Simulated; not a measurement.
Level of theory: DFT PBE, scalar-relativistic, plane waves, PAW. All cells share a 420 eV cutoff and Γ-centred k meshes spaced about 0.3 Å⁻¹ or finer (0.25 for metals, 2π included). No spin polarisation.

This relaxed Hf7S cell comes from a structure search over trial cells.

Space group P-6m2 (No. 187). a = 3.267 Å, b = 3.267 Å, c = 18.607 Å, α = 90.00°, β = 90.00°, γ = 120.00°
| atom | site | symmetry | x | y | z |
| --- | --- | --- | --- | --- | --- |
| Hf | 2h | 3m. | 0.3333 | 0.6667 | 0.0974 |
| Hf | 2i | 3m. | 0.6667 | 0.3333 | 0.7701 |
| Hf | 2h | 3m. | 0.3333 | 0.6667 | 0.3660 |
| Hf | 1f | -6m2 | 0.6667 | 0.3333 | 0.5000 |
| S | 1a | -6m2 | 0.0000 | 0.0000 | 0.0000 |

Q: Is this structure dynamically stable?

A: As far as tested, yes. The phonons at Γ show no imaginary mode. (Phonon run: 12×12×2 k mesh, Gaussian smearing of 0.10 eV.) After random moves of the atoms it relaxes back. Other q points weren't tested. The optical modes at Γ run from 37 to 312 cm⁻¹. Around Hf on a site of symmetry 3m lie 3 S at 2.62 Å, 9 Hf at 3.10–3.27 Å and 1 Hf at 3.62 Å; Hf on a second site of symmetry 3m is surrounded by 12 Hf at 3.10–3.27 Å; Hf on a third site of symmetry 3m has 12 Hf at 3.13–3.27 Å; around S lie 6 Hf at 2.62 Å and 6 S at 3.27 Å; 1 more site not described.

Spin–orbit coupling, which can matter for Hf, is left out. Phonons of metals hang on the k mesh and the smearing.

Wall time of the runs, where recorded: PBE cell relaxation (8 atoms), 3.4 min on one thread; PBE phonon run, 12 min on 3 threads. They ran on Intel Xeon 6975P-C (Granite Rapids). The times give a sense of scale, and aren't a controlled comparison. The hosts were shared with other jobs. The program was a development build.
